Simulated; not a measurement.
**Ge: one candidate of a structure search**

Aim: relax a trial structure of Ge and see where it ends.

Program: an electronic-structure code. Level of theory: DFT PBE, scalar-relativistic, plane waves, PAW. These are calculated values, not measurements.

**1. The starting structure**

The structure is tetragonal, space group P4_2/mmc (No. 131). Conventional cell: a = 3.493 Å, b = 3.493 Å, c = 6.584 Å, α = 90.00°, β = 90.00°, γ = 90.00°. Ge (site symmetry mmm) is surrounded by 4 Ge at 2.40 Å. Ge (site symmetry -4m2) has 4 Ge at 2.40 Å as nearest neighbours.

Structure file:

```cif
data_structure
_symmetry_space_group_name_H-M 'P4_2/mmc'
_symmetry_Int_Tables_number 131
_cell_length_a 3.4932
_cell_length_b 3.4932
_cell_length_c 6.5842
_cell_angle_alpha 90.000
_cell_angle_beta 90.000
_cell_angle_gamma 90.000
_cell_volume 80.34
loop_
_atom_site_label
_atom_site_type_symbol
_atom_site_symmetry_multiplicity
_atom_site_Wyckoff_symbol
_atom_site_fract_x
_atom_site_fract_y
_atom_site_fract_z
_atom_site_occupancy
Ge1 Ge 2 c 0.00000 0.50000 0.00000 1
Ge2 Ge 2 e 0.00000 0.00000 0.25000 1
```

Recipe of the guess: 4-connected net of one element (P4_2/mmc, No. 131). Lengths come from tabulated atomic sizes and are only a guess.

**2. The guess as it stands, on a coarse mesh**

Input file input.yaml:

```yaml
crystal:
  lattice:
    - [3.49316964, 0.0, 0.0]
    - [0.0, 3.49316964, 0.0]
    - [0.0, 0.0, 6.58415244]
  atoms:
    - { symbol: Ge, position: [0.0, 0.5, 0.0] }
    - { symbol: Ge, position: [0.5, 0.0, 0.5] }
    - { symbol: Ge, position: [0.0, 0.0, 0.25] }
    - { symbol: Ge, position: [0.0, 0.0, 0.75] }
basis:
  ecutwfc: 420
kpoints:
  mp_grid: { grid: [6, 6, 4] }
hamiltonian:
  xc: pbe
scf:
  occupations: { method: gaussian, width: 0.1 }
  lower_state_search: "off"
output:
  forces: true
  stress: true
  eigenvalues: true
```

The run is started by

```
$ dft run input.yaml --threads 1 --pin off --max-ram 2560MiB --backend cpu --events-out ev --progress --plain --runs-dir out
```

Standard output (excerpt; [...] marks lines left out):

```text
[...]
SCF converged after 7 iterations
Free energy (F): -17177.481369 eV
[...]
E sigma→0 (E₀):  -17177.477846 eV
Entropy (-TS):   -0.007045 eV (-1.761 meV/atom)
Fermi energy:    9.926852 eV
[...]
--- Forces (eV/Å), atoms counted from 1 ---
  atom   1  Ge     0.00000000     0.00000000     0.00000000
  atom   2  Ge     0.00000000    -0.00000000     0.00000000
  atom   3  Ge     0.00000000     0.00000000     0.00000000
  atom   4  Ge     0.00000000     0.00000000     0.00000000
[...]
--- Stress (GPa, compression-positive) ---
       13.173484       0.000000       0.000000
        0.000000      13.173484       0.000000
        0.000000       0.000000      17.065861
  P = ⅓ Tr σ = 14.4709 GPa (144.709 kbar)
--- Band table (eV; the first three rows and the last of 30) ---
[...]
```

It took 3.4 s on 1 thread of Arm Neoverse V2, shared host; peak memory 0.34 GiB.

The probe gives pressure 14.5 GPa, largest force 0.00 eV/Å, gap on this mesh none (metal). A guess like this is first relaxed loosely on the coarse mesh.

**3. Rough relaxation on the coarse mesh**

Edit input.yaml of step 2 so:

```diff
@@ -23 +23,6 @@
   eigenvalues: true
+relax:
+  adjacent_minimum: "off"
+  f_tol: 0.04
+  max_steps: 70
+  cell: { stress_tol: 0.4 }
```

The run is started by

```
$ dft run input.yaml --threads 1 --pin off --max-ram 2560MiB --backend cpu --events-out ev --progress --plain --runs-dir out
```

Standard output:

```text
Warning: RAYON_NUM_THREADS=1 ignored (pool sized by the plan → 1); use --threads N
Engine: dft, aarch64-unknown-linux-gnu
Pseudopotentials: kind: paw
Pseudopotential: Ge, paw, valence charge 14, recommended cutoff 420 eV (normal), Ge.paw
Functional definition: PBE
  parameter kappa = 0.804
  parameter beta = 0.06672455060314922
  exchange = pbe_x(kappa = kappa, mu = beta*pi^2/3)
  correlation = pbe_c(beta = beta)
Crystal: 4 atoms, lattice volume = 80.341 Å³
Basis set: ecut = 420 eV, 1571 PW (Γ), exchange–correlation on 48×48×90 points (8 copies of the dense FFT grid, shifted against one another)
Bands: 34, of which v1, the nominal top of the filled ones, is band 28 counted from 1 (27 counted from 0)
Symmetry: 16 space group operations
Space group: P42/mmc (ITA 131), of the structure as read, at distance tolerance 4.3e-5 Å
k-points: 30 of 144
Non-local potential: Ge, projectors of the file, l = 0: 2, l = 1: 2, l = 2: 3, l = 3: 1
PAW form: soft (Blöchl's): semilocal exchange-correlation on the pseudo side does not see the compensation charge
PAW one-centre angular grid: Ge, 590 points (default); XC on 64 Gauss nodes
Initial density: superposition of atomic densities (neutral atoms: chi_scale 0, normalization atom), corrected by the library's trained network
Initial wavefunctions: pseudopotential atomic-orbital guess
Functional: x = pbe(κ = 0.804, μ = 0.2195149727645171), c = pbe(β = 0.06672455060314922)
SCF iter   1: F=—  HF=-17177.482628 eV  |F-HF|=—  |Δ(HF+E_count)|=         —  Δρ=1.88e-3  dr2=1.24e-3  ethr=1.77e-3  ⟨swp⟩=5.4  Hψ=3859  notcnv=0
preconditioner: auto → Kerker (q_TF=auto, 2.569 Å⁻¹)  [metal: Δε(μ)=0.038 eV  Ē_g=22.783 eV  σ=0.100 eV  W_gap=0.21  n_scr=20 (ndim 8)  ℏωp=31.0 eV  f_vac=0.005  D(μ)=1.41/eV (n_scr^D=2)]
SCF iter   2: F=—  HF=-17177.481048 eV  |F-HF|=—  |Δ(HF+E_count)|=   1.58e-3  Δρ=9.14e-4  dr2=4.72e-4  ethr=2.22e-6  ⟨swp⟩=2.0  Hψ=1996  notcnv=0
SCF iter   3: F=—  HF=-17177.481210 eV  |F-HF|=—  |Δ(HF+E_count)|=   1.62e-4  Δρ=5.19e-4  dr2=1.42e-4  ethr=8.42e-7  ⟨swp⟩=2.0  Hψ=1808  notcnv=0
SCF iter   4: F=—  HF=-17177.481267 eV  |F-HF|=—  |Δ(HF+E_count)|=   5.64e-5  Δρ=1.81e-4  dr2=2.37e-5  ethr=2.53e-7  ⟨swp⟩=2.0  Hψ=1169  notcnv=0
SCF iter   5: F=—  HF=-17177.481368 eV  |F-HF|=—  |Δ(HF+E_count)|=   1.01e-4  Δρ=4.30e-5  dr2=2.18e-6  ethr=4.23e-8  ⟨swp⟩=2.0  Hψ=1819  notcnv=0
SCF iter   6: F=—  HF=-17177.481369 eV  |F-HF|=—  |Δ(HF+E_count)|=   7.08e-7  Δρ=1.68e-5  dr2=2.39e-7  ethr=3.89e-9  ⟨swp⟩=2.0  Hψ=1819  notcnv=0
SCF iter   7: F=-17177.481369 eV  HF=-17177.481369 eV  |F-HF|=1.81e-8  |Δ(HF+E_count)|=   1.51e-7  Δρ=8.04e-6  dr2=5.24e-8  ethr=1.79e-10  ⟨swp⟩=6.7  Hψ=4078  notcnv=0
SCF 1 converged in 7 iterations: F = -17177.481369 eV  dr2 = 5.24e-8
relax step   1: F+E_penalty+E_count = -17177.48136864 eV  Δ(F+E_penalty+E_count) = +0.000e0 eV  max|allowed force component| = 5.551e-17 eV/Å  Δτ_max = 0.0000 Å  P = +14.471 GPa  Ω = 80.341 Å³  (7 SCF iters, dr2 threshold 1.00e-7 eV, accepted)
Crystal: 4 atoms, lattice volume = 90.691 Å³
Basis set: ecut = 420 eV, 1791 PW (Γ), exchange–correlation on 48×48×90 points (8 copies of the dense FFT grid, shifted against one another)
Initial density: handed on by an earlier stage of this run
Initial wavefunctions: those handed on with the density
iter 1 solved again at ethr=4.63e-5 eV; its pass at ethr=3.10e-3 eV (dr2=2.59e-2 eV) is discarded
SCF iter   1: F=—  HF=-17178.028426 eV  |F-HF|=—  |Δ(HF+E_count)|=         —  Δρ=4.74e-3  dr2=2.56e-2  ethr=4.63e-5  ⟨swp⟩=1.2  Hψ=4918  notcnv=0
preconditioner: auto → LDOS  [metal: Δε(μ)=0.091 eV  Ē_g=22.352 eV  σ=0.100 eV  W_gap=0.45  n_scr=20 (ndim 8)  ℏωp=29.2 eV  f_vac=0.023  D(μ)=1.04/eV (n_scr^D=2)  β→1.0]
SCF iter   2: F=—  HF=-17178.026743 eV  |F-HF|=—  |Δ(HF+E_count)|=   1.68e-3  Δρ=1.23e-3  dr2=1.52e-3  ethr=4.58e-5  ⟨swp⟩=2.0  Hψ=1291  notcnv=0
SCF iter   3: F=—  HF=-17178.026541 eV  |F-HF|=—  |Δ(HF+E_count)|=   2.02e-4  Δρ=2.31e-4  dr2=8.30e-5  ethr=2.71e-6  ⟨swp⟩=2.0  Hψ=1259  notcnv=0
SCF iter   4: F=—  HF=-17178.026577 eV  |F-HF|=—  |Δ(HF+E_count)|=   3.63e-5  Δρ=9.93e-5  dr2=8.77e-6  ethr=1.48e-7  ⟨swp⟩=2.0  Hψ=1861  notcnv=0
SCF iter   5: F=—  HF=-17178.026571 eV  |F-HF|=—  |Δ(HF+E_count)|=   6.59e-6  Δρ=2.89e-5  dr2=6.10e-7  ethr=1.57e-8  ⟨swp⟩=2.0  Hψ=1861  notcnv=0
SCF iter   6: F=-17178.026570 eV  HF=-17178.026570 eV  |F-HF|=1.69e-9  |Δ(HF+E_count)|=   2.63e-7  Δρ=5.99e-6  dr2=2.60e-8  ethr=7.14e-10  ⟨swp⟩=5.1  Hψ=3900  notcnv=0
SCF 2 converged in 6 iterations: F = -17178.026570 eV  dr2 = 2.60e-8
relax step   2: F+E_penalty+E_count = -17178.02657049 eV  Δ(F+E_penalty+E_count) = -5.452e-1 eV  max|allowed force component| = 1.898e-29 eV/Å  Δτ_max = 0.0000 Å  P = +4.104 GPa  Ω = 90.691 Å³  energy of the carried Pulay correction = -2.158e-3 eV  (6 SCF iters, dr2 threshold 4.00e-7 eV, accepted)
Crystal: 4 atoms, lattice volume = 95.378 Å³
Basis set: ecut = 420 eV, 1847 PW (Γ), exchange–correlation on 48×48×90 points (8 copies of the dense FFT grid, shifted against one another)
iter 1 solved again at ethr=6.46e-6 eV; its pass at ethr=3.10e-3 eV (dr2=3.62e-3 eV) is discarded
SCF iter   1: F=—  HF=-17178.096729 eV  |F-HF|=—  |Δ(HF+E_count)|=         —  Δρ=1.78e-3  dr2=3.66e-3  ethr=6.46e-6  ⟨swp⟩=1.3  Hψ=4775  notcnv=0
preconditioner: auto → LDOS  [metal: Δε(μ)=0.048 eV  Ē_g=22.186 eV  σ=0.100 eV  W_gap=0.26  n_scr=28 (ndim 8)  ℏωp=28.5 eV  f_vac=0.021  D(μ)=1.14/eV (n_scr^D=2)  β→1.0]
SCF iter   2: F=—  HF=-17178.096469 eV  |F-HF|=—  |Δ(HF+E_count)|=   2.60e-4  Δρ=4.31e-4  dr2=1.82e-4  ethr=6.46e-6  ⟨swp⟩=2.0  Hψ=1261  notcnv=0
SCF iter   3: F=—  HF=-17178.096508 eV  |F-HF|=—  |Δ(HF+E_count)|=   3.94e-5  Δρ=1.07e-4  dr2=1.80e-5  ethr=3.26e-7  ⟨swp⟩=2.0  Hψ=1558  notcnv=0
SCF iter   4: F=—  HF=-17178.096506 eV  |F-HF|=—  |Δ(HF+E_count)|=   2.60e-6  Δρ=5.32e-5  dr2=2.30e-6  ethr=3.21e-8  ⟨swp⟩=2.0  Hψ=1861  notcnv=0
SCF iter   5: F=-17178.096504 eV  HF=-17178.096504 eV  |F-HF|=3.51e-8  |Δ(HF+E_count)|=   2.12e-6  Δρ=8.35e-6  dr2=7.89e-8  ethr=7.14e-10  ⟨swp⟩=5.7  Hψ=4356  notcnv=0
the search or the solves at the SCF's close seem to have found levels that the self-consistency loop had missed (the run counts 1). By its estimate they hold under 1e-12 electrons; where the run keeps them, the occupations were computed again with them
SCF 3 converged in 5 iterations: F = -17178.096504 eV  dr2 = 7.89e-8
relax step   3: F+E_penalty+E_count = -17178.09650377 eV  Δ(F+E_penalty+E_count) = -6.993e-2 eV  max|allowed force component| = 2.776e-17 eV/Å  Δτ_max = 0.0000 Å  P = +0.881 GPa  Ω = 95.378 Å³  energy of the carried Pulay correction = -3.042e-3 eV  (5 SCF iters, dr2 threshold 4.00e-7 eV, accepted)
Crystal: 4 atoms, lattice volume = 97.028 Å³
Basis set: ecut = 420 eV, 1863 PW (Γ), exchange–correlation on 48×48×90 points (8 copies of the dense FFT grid, shifted against one another)
iter 1 solved again at ethr=1.03e-6 eV; its pass at ethr=3.10e-3 eV (dr2=5.76e-4 eV) is discarded
SCF iter   1: F=—  HF=-17178.101013 eV  |F-HF|=—  |Δ(HF+E_count)|=         —  Δρ=6.58e-4  dr2=5.23e-4  ethr=1.03e-6  ⟨swp⟩=2.9  Hψ=5366  notcnv=0
preconditioner: auto → LDOS  [insulator: Δε(μ)=0.171 eV  Ē_g=22.133 eV  σ=0.100 eV  W_gap=0.55  n_scr=28 (ndim 8)  ℏωp=28.2 eV  f_vac=0.020  D(μ)=1.25/eV (n_scr^D=2)  ε∞_Penn≈2.6  β→1.0]
SCF iter   2: F=—  HF=-17178.100955 eV  |F-HF|=—  |Δ(HF+E_count)|=   5.78e-5  Δρ=1.88e-4  dr2=4.38e-5  ethr=9.34e-7  ⟨swp⟩=2.0  Hψ=1261  notcnv=0
SCF iter   3: F=—  HF=-17178.101009 eV  |F-HF|=—  |Δ(HF+E_count)|=   5.43e-5  Δρ=6.64e-5  dr2=4.31e-6  ethr=7.82e-8  ⟨swp⟩=2.0  Hψ=1737  notcnv=0
SCF iter   4: F=—  HF=-17178.101007 eV  |F-HF|=—  |Δ(HF+E_count)|=   2.32e-6  Δρ=2.21e-5  dr2=4.27e-7  ethr=7.70e-9  ⟨swp⟩=2.0  Hψ=1861  notcnv=0
SCF iter   5: F=-17178.101007 eV  HF=-17178.101007 eV  |F-HF|=8.18e-9  |Δ(HF+E_count)|=   2.83e-7  Δρ=4.99e-6  dr2=2.51e-8  ethr=7.14e-10  ⟨swp⟩=4.4  Hψ=3755  notcnv=0
SCF 4 converged in 5 iterations: F = -17178.101007 eV  dr2 = 2.51e-8
relax step   4: F+E_penalty+E_count = -17178.10100661 eV  Δ(F+E_penalty+E_count) = -4.503e-3 eV  max|allowed force component| = 6.939e-18 eV/Å  Δτ_max = 0.0000 Å  P = +0.080 GPa  Ω = 97.028 Å³  energy of the carried Pulay correction = -3.355e-3 eV  (5 SCF iters, dr2 threshold 4.00e-7 eV, accepted)
Basis set: ecut = 420 eV, 1863 PW (Γ), exchange–correlation on 54×54×96 points (8 copies of the dense FFT grid, shifted against one another)
Initial wavefunctions: pseudopotential atomic-orbital guess (no wavefunctions were taken with the density)
iter 1 solved again at ethr=1.89e-6 eV; its pass at ethr=3.10e-3 eV (dr2=1.06e-3 eV) is discarded
SCF iter   1: F=—  HF=-17177.931163 eV  |F-HF|=—  |Δ(HF+E_count)|=         —  Δρ=4.00e-3  dr2=9.07e-4  ethr=1.89e-6  ⟨swp⟩=2.1  Hψ=5724  notcnv=0
preconditioner: auto → LDOS  [insulator: Δε(μ)=0.168 eV  Ē_g=22.155 eV  σ=0.100 eV  W_gap=0.54  n_scr=28 (ndim 8)  ℏωp=28.2 eV  f_vac=0.021  D(μ)=1.24/eV (n_scr^D=2)  ε∞_Penn≈2.6  β→1.0]
SCF iter   2: F=—  HF=-17178.110988 eV  |F-HF|=—  |Δ(HF+E_count)|=   1.80e-1  Δρ=5.19e-4  dr2=6.07e-4  ethr=1.62e-6  ⟨swp⟩=2.9  Hψ=2090  notcnv=0
SCF iter   3: F=—  HF=-17178.109779 eV  |F-HF|=—  |Δ(HF+E_count)|=   1.21e-3  Δρ=3.83e-4  dr2=9.29e-5  ethr=1.08e-6  ⟨swp⟩=2.0  Hψ=1861  notcnv=0
SCF iter   4: F=—  HF=-17178.110863 eV  |F-HF|=—  |Δ(HF+E_count)|=   1.08e-3  Δρ=1.43e-4  dr2=2.47e-5  ethr=1.66e-7  ⟨swp⟩=2.0  Hψ=1841  notcnv=0
SCF iter   5: F=—  HF=-17178.110913 eV  |F-HF|=—  |Δ(HF+E_count)|=   5.04e-5  Δρ=2.09e-5  dr2=2.72e-7  ethr=4.41e-8  ⟨swp⟩=2.0  Hψ=1861  notcnv=0
SCF iter   6: F=—  HF=-17178.110915 eV  |F-HF|=—  |Δ(HF+E_count)|=   2.34e-6  Δρ=3.64e-6  dr2=1.48e-8  ethr=4.86e-10  ⟨swp⟩=2.0  Hψ=1865  notcnv=0
SCF iter   7: F=-17178.110915 eV  HF=-17178.110915 eV  |F-HF|=2.67e-9  |Δ(HF+E_count)|=   1.20e-8  Δρ=1.39e-6  dr2=2.22e-9  ethr=4.57e-12  ⟨swp⟩=4.3  Hψ=3532  notcnv=0
SCF 5 converged in 7 iterations: F = -17178.110915 eV  dr2 = 2.22e-9
relax step   5: F+E_penalty+E_count = -17178.11091527 eV  Δ(F+E_penalty+E_count) = -9.909e-3 eV  max|allowed force component| = 2.776e-17 eV/Å  Δτ_max = 0.0000 Å  P = +0.298 GPa  Ω = 97.028 Å³  stress off target by 3.05e-1 GPa  SCF on the basis re-selected at this cell (its energy is not comparable with the rows above)  (7 SCF iters)
basis re-selected at this cell: Δ(F+E_penalty+E_count) = -9.909e-3 eV, ΔP = +0.218 GPa vs the last step (what re-selecting the basis moved, of the pressure what is left beyond the Pulay correction that the steps carried, after the strain that the cell walked since its last selection, with what the two solves' SCF thresholds leave and, on support functions, any second-order correction that the steps lacked; it is no measure of the basis error at this ecutwfc). The dense FFT grid was sized anew with the basis: this SCF ran on 27×27×48 points, the steps before it on 24×24×45, so part of this shift can come from that change (see relax.cell in the input reference). This SCF's stress stands 3.05e-1 GPa from its target on what of the cell is left free (relax.cell.stress_tol is 4.00e-1 GPa) and its largest allowed force component is 2.78e-17 eV/Å (relax.f_tol is 4.00e-2 eV/Å): within both
SCF converged after 7 iterations
Free energy (F): -17178.110915 eV
Harris-Foulkes:  -17178.110915 eV  (|F-HF|=2.67e-9)
Internal energy: -17178.104679 eV  (E = F + TS)
E sigma→0 (E₀):  -17178.107797 eV
Entropy (-TS):   -0.006236 eV (-1.559 meV/atom)
Fermi energy:    7.456395 eV
--- Per-component energies (eV) ---
  E_band       = -647.805878
  E_kinetic    = 440.582851
  E_local      = -10039.166013  (includes V_loc(G=0)·N_el)
  E_nonlocal   = 1666.658751
  E_hartree    = 4388.496551
  E_xc         = -300.255175
  E_vxc        = -255.424989  (∫ρ·V_xc dr)
  E_paw        = -8071.707966  (= ΣΔE_a)
  E_vpaw       = -1237.453169  (= ΣTr[D̂ρ^β])
  E_aug_tail   = 0.001125  (compensation charges beyond the density's cutoff)
  E_ewald      = -5262.714804
  E_smearing   = -0.006236  (= −TS)
  E_closure    = -0.000000  (closes the sum)
  Σ components = -17178.110915   (vs F -17178.110915, Δ=0.00e0)
--- Forces (eV/Å), atoms counted from 1 ---
  atom   1  Ge    -0.00000000     0.00000000     0.00000000
  atom   2  Ge     0.00000000     0.00000000     0.00000000
  atom   3  Ge     0.00000000     0.00000000     0.00000000
  atom   4  Ge     0.00000000     0.00000000    -0.00000000
  max |Σ_I F_I| component: 6.31e-30 eV/Å
--- Stress (GPa, compression-positive) ---
        0.293946       0.000000       0.000000
        0.000000       0.293946       0.000000
        0.000000       0.000000       0.305087
  P = ⅓ Tr σ = 0.2977 GPa (2.977 kbar)
--- Band table (eV; the first three rows and the last of 30) ---
  k-point 0: bands = ["-17.3266", "-17.3266", "-17.2894", "-17.2621", "-17.2279", "-17.2279", "-17.2100", "-17.2090", "-17.2049", "-17.1870", "-17.0567", "-17.0335", "-17.0278", "-17.0278", "-17.0260", "-17.0049", "-16.9730", "-16.9465", "-16.9090", "-16.9090", "-4.6909", "-1.7810", "-1.6102", "5.8001", "5.9275", "5.9275", "6.4446", "9.1108", "9.2651", "9.2651", "9.3901", "9.3901", "11.7085", "11.9805"]
  k-point 1: bands = ["-17.3267", "-17.3267", "-17.2790", "-17.2559", "-17.2289", "-17.2289", "-17.2201", "-17.2197", "-17.2061", "-17.1906", "-17.0482", "-17.0298", "-17.0246", "-17.0246", "-17.0226", "-17.0077", "-16.9719", "-16.9516", "-16.9113", "-16.9113", "-4.5025", "-3.0005", "-0.0501", "3.9995", "6.0809", "6.0809", "7.8024", "8.0584", "8.0584", "9.1074", "10.9221", "10.9221", "11.2500", "11.8394"]
  k-point 2: bands = ["-17.3267", "-17.3267", "-17.2517", "-17.2517", "-17.2393", "-17.2393", "-17.2299", "-17.2299", "-17.1987", "-17.1987", "-17.0335", "-17.0335", "-17.0212", "-17.0212", "-17.0148", "-17.0148", "-16.9635", "-16.9635", "-16.9136", "-16.9136", "-3.9378", "-3.9378", "1.8828", "1.8828", "6.3152", "6.3152", "7.4461", "7.4461", "8.7686", "8.7686", "11.0971", "11.0971", "12.2439", "12.2439"]
  k-point 29: bands = ["-17.2766", "-17.2766", "-17.2441", "-17.2441", "-17.2377", "-17.2377", "-17.2125", "-17.2125", "-17.2077", "-17.2077", "-17.0194", "-17.0194", "-17.0145", "-17.0145", "-17.0066", "-17.0066", "-16.9806", "-16.9806", "-16.9801", "-16.9801", "-0.8525", "-0.8525", "-0.4957", "-0.4957", "4.1234", "4.1234", "5.9415", "5.9415", "6.3712", "6.3712", "9.7400", "9.7400", "10.9029", "10.9029"]
--- Relaxed structure (4 steps of the walk, 4 accepted, 1 SCFs on fresh bases) ---
  F+E_penalty+E_count = -17178.11091527 eV   max|allowed force component| = 2.776e-17 eV/Å   (the final SCF, on the basis selected at the relaxed cell)
  cell:  # Å, volume = 97.0283 Å³
    - [3.7596425356712606, 2.49459703309326e-33, 0.0]
    - [2.49459703309326e-33, 3.7596425356712606, 0.0]
    - [0.0, 0.0, 6.864446426728781]
  atoms:
    - { symbol: Ge, position: [-5.556490156824338e-34, 0.5, -1.4625496310556531e-34] }
    - { symbol: Ge, position: [0.5, -1.722942684286657e-36, 0.5] }
    - { symbol: Ge, position: [3.8163180456948544e-34, -1.722942684286616e-35, 0.25] }
    - { symbol: Ge, position: [3.954153460437784e-34, -1.722942684286616e-35, 0.7500000000000001] }
```

Wall time 21 s (1 thread of Arm Neoverse V2, shared host); peak memory 0.36 GiB.

Relaxation path:

```
step  energy from step 1 (eV/cell)  largest force component (eV/Å)  pressure (GPa)  volume (Å³)
   1                        0.0000                          0.0000           14.47        80.34
   2                       -0.5452                          0.0000            4.10        90.69
   3                       -0.6151                          0.0000            0.88        95.38
   4                       -0.6196                          0.0000            0.08        97.03
   5                       -0.6295                          0.0000            0.30        97.03
```

Step 1 is the start. Step 5 repeats the geometry before it on a plane-wave basis chosen anew for that cell, so its energy need not be comparable with the rows above.

|  | before | after | change |
| --- | --- | --- | --- |
| a (Å) | 3.493 | 3.760 | +7.6 % |
| b (Å) | 3.493 | 3.760 | +7.6 % |
| c (Å) | 6.584 | 6.864 | +4.3 % |
| volume (Å³/atom) | 20.09 | 24.26 | +20.8 % |
| shortest distance (Å) | 2.400 | 2.545 | +6.1 % |
| space group (0.01 Å) | P4_2/mmc | P4_2/mmc | same |

Forces and stress were held to the start's 16 operations: a distortion of lower symmetry was not tested.

[end of part 1 of 2]
